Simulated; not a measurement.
Ge₂Pt — ⁷³Ge nuclear quadrupole resonance

Cell: a structure deposited in the COD, its atoms then relaxed with PBE in this cell.

Space group Pnnm (No. 58); a = 5.7790, b = 6.1970, c = 2.9140 Å.

```
site  Wyckoff  site symmetry       x       y       z
  Ge       4g            ..m  0.1657  0.6281  0.0000
  Pt       2a          ..2/m  0.0000  0.0000  0.0000
```

One atom of each set is listed.

Level of theory: DFT, LDA, plane waves and PAW, scalar-relativistic, 420 eV cutoff, Γ-centred 8×8×16 k-points, Fermi–Dirac smearing 0.05 eV.

⁷³Ge: I = 9/2, Q = -196.0 mb (year-2017 value). Static lattice, zero field.

**Question.** The simulated lines lie at 3.70, 5.03, 5.20, 7.30 MHz. What are |C_Q|, η and |V_zz| at Ge?

**Answer.** For I = 9/2 and η = 0 the lines are |C_Q|/24 times 1, 2, 3 and 4; η shifts the lowest up most. Here |C_Q| = 45.4 MHz, η = 0.64 and |V_zz| = 9.57 × 10²¹ V/m². The calculation gives V_zz positive; the lines don't show the sign. The site has 3 Ge at 2.49–2.91 Å, 3 Pt at 2.50–2.55 Å.

With no gap above 0.1 eV, as in a metal, the gradients converge slowly in k; expect changes of a tenth or more on a denser mesh. Without spin–orbit coupling the gradients at and beside Pt can be off by some per cent, at some sites by more.

Cost: the run behind this (6 atoms in its input) took 30 s (wall time) on one thread of AMD EPYC 9R45 (Zen 5), with a peak memory of 1.1 GiB. The command was `dft run input.yaml --threads 1 --pin off --max-ram 3072MiB --backend cpu --events-out ev --progress --plain --runs-dir out`. The host was shared with other jobs. The program was a development build.
